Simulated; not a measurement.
System: NaMoS₂, 4 atoms in the cell.

```xyz
4
Lattice="2.0150 -1.0989 6.4228 0.0685 2.1719 6.3979 -1.8450 -1.0799 6.3753" Properties=species:S:1:pos:R:3 pbc="T T T"
Mo   -0.6729   -0.3355    9.3916
Na   -0.6717   -0.3079   18.7983
S    -0.6213   -0.3160   14.5212
S    -0.7482   -0.2261    4.1936
```

The calculation used a development build, PBE+U, plane waves, PAW datasets (generated soft set 1).

Cutoff 420 eV; k-mesh 3×3×3 Γ-centred; Fermi–Dirac smearing of 0.15 eV; starting moments Mo1 3 μB; U(eff) = 3 eV on Mo d (Dudarev, default projectors).

As given, the pressure is 2.86 GPa.

```json
{"atom": "Mo1", "Fx (eV/Å)": "-0.038", "Fy (eV/Å)": "0.667", "Fz (eV/Å)": "-0.636", "moment (μB)": "2.11"}
{"atom": "Na2", "Fx (eV/Å)": "0.060", "Fy (eV/Å)": "0.075", "Fz (eV/Å)": "0.345", "moment (μB)": "0.00"}
{"atom": "S3", "Fx (eV/Å)": "0.307", "Fy (eV/Å)": "-0.111", "Fz (eV/Å)": "-0.783", "moment (μB)": "-0.03"}
{"atom": "S4", "Fx (eV/Å)": "-0.329", "Fy (eV/Å)": "-0.631", "Fz (eV/Å)": "1.074", "moment (μB)": "-0.01"}
```
Site moments are counted near each atom and needn't add up to the net moment.

(1) The cell is scaled to 98 % of its volume at fixed fractional coordinates. What happens?

Results:

(1) The pressure rises by 1.80 GPa to 4.66 GPa, a clamped-ion bulk modulus of about 89 GPa at this volume, and the free energy changes by +9.4 meV/atom.

| atom | Fx (eV/Å) | Fy (eV/Å) | Fz (eV/Å) | moment (μB) |
| --- | --- | --- | --- | --- |
| Mo1 | -0.040 | 0.708 | -0.649 | 2.08 |
| Na2 | 0.067 | 0.083 | 0.371 | 0.00 |
| S3 | 0.327 | -0.125 | -0.964 | -0.02 |
| S4 | -0.354 | -0.666 | 1.241 | -0.01 |
Site moments are counted near each atom and needn't add up to the net moment.

The stress includes the program's correction for the finite plane-wave basis.

The cell is a model and need not be the structure known for this compound. The k-mesh is modest, so these values aren't fully converged in k. With open shells the self-consistent state may not be the lowest one.
